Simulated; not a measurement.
# AlP under changes of volume

One of the cells (15.173 Å³/atom); the others are scaled copies at fixed shape and fractional positions:

```
CELL_PARAMETERS angstrom
3.11911 0.00000 0.00000
0.00000 3.11911 0.00000
0.00000 0.00000 3.11911
ATOMIC_POSITIONS crystal
Al 0.00000 0.00000 0.00000
P 0.50000 0.50000 0.50000
```

The cell was built by a generator and needn't be a form met in nature.

| Item | Value |
| --- | --- |
| Program | unnamed code |
| Functional | PBE |
| Potentials or basis | built-in PAW |
| Cutoff | 420 eV (not typed: the program's choice for these potentials) |
| k mesh | 9 × 9 × 9 |
| Occupations | fermi-dirac, width 0.05 eV |
| Spin | no spin polarisation |

```csv
volume (Å³/atom),energy over the lowest point (meV/atom),pressure (GPa)
14.262,18.66,6.6
14.566,8.46,4.3
14.869,2.39,2.2
15.173,0.00,0.2
15.476,?,?
15.780,5.20,-3.1
16.083,12.36,-4.6
```

What does the run at 15.476 Å³/atom give?

Energy over the lowest point 1.00 meV/atom; pressure -1.5 GPa.

Worked out: A Birch-Murnaghan fit of order 3 (a polynomial in V^(-2/3)) to the other rows has its minimum at 15.23 Å³/atom with B0 = V·E''(V) = 90 GPa and B' = 3.0. It gives 1.01 meV/atom at 15.476 Å³/atom, against the run's 1.00, and -dE/dV = -1.4 GPa, against -1.5.

Energies are extrapolated to zero smearing.

Run times: 7 timed runs behind this (PBE single point; inputs of 2 atoms) took 0.54 to 0.79 s of wall time each (median 0.75 s), on one thread of Intel Xeon at 2.3 GHz. Launch command: `dft run input.yaml --threads 1 --pin off --max-ram 3584MiB --backend cpu --events-out ev --progress --plain --runs-dir out`. The hosts were shared, so the times are rough. The program was a development build.
